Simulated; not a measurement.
Computed with DFT PBE, scalar-relativistic, plane waves, PAW. Settings: cutoff 420 eV, Γ-centred meshes spaced at most about 0.3 Å⁻¹ (2π included), Gaussian smearing. No spin polarisation in the final relaxations.

All energies are static (0 K, no zero-point motion).

Two forms of GaF were relaxed alike.

1.

```yaml
crystal:
  lattice:
    - [0.00000, 2.84624, 2.84624]
    - [2.84624, 0.00000, 2.84624]
    - [2.84624, 2.84624, 0.00000]
  atoms:
    - { symbol: Ga, position: [0.25000, 0.25000, 0.25000] }
    - { symbol: F, position: [0.00000, 0.00000, 0.00000] }
```

2.

```yaml
crystal:
  lattice:
    - [3.16592, 0.00000, 0.00000]
    - [0.00000, 3.16592, 0.00000]
    - [0.00000, 0.00000, 3.16592]
  atoms:
    - { symbol: Ga, position: [0.00000, 0.00000, 0.00000] }
    - { symbol: F, position: [0.50000, 0.50000, 0.50000] }
```

Task: Which form is favoured at zero pressure, and by what margin per atom?

Result: Cell 1 is lower, by 53 meV/atom. Cell 1 has the zinc blende type, space group F-43m (No. 216), 23.1 Å³/atom and a gap of 2.27 eV on its mesh; cell 2 has the caesium chloride type, space group Pm-3m (No. 221), 15.9 Å³/atom and a gap of 0.34 eV. Counting F atoms around Ga (those within 1.25 times the shortest such distance or 1.15 times the sum of covalent radii; the shortest distance is added where it is long for a bond), cell 1 has Ga 4 from 2.5 Å and cell 2 has Ga 8 from 2.7 Å. The lower one is the more open, so pressure narrows the difference. In cell 1, Ga has 4 F at 2.46 Å; around F lie 4 Ga at 2.46 Å. In cell 2, Ga has 8 F at 2.74 Å and 6 Ga at 3.17 Å; F is surrounded by 8 Ga at 2.74 Å and 6 F at 3.17 Å (long contacts). Both come from invented guesses.

Kohn–Sham gaps at this level usually fall short of measured ones. Cells relaxed within their symmetry can be saddle points.

Cost: of two of the runs behind this (PBE cell relaxation; inputs of 2 atoms), the shorter took 3.3 s of wall time and the longer 4.5 s, on one thread of AMD EPYC 9R45 (Zen 5). Launch command: `dft run input.yaml --threads 1 --pin off --max-ram 2048MiB --backend cpu --events-out ev --progress --plain --runs-dir out`. The hosts were shared, so the times are rough. The program was a development build.
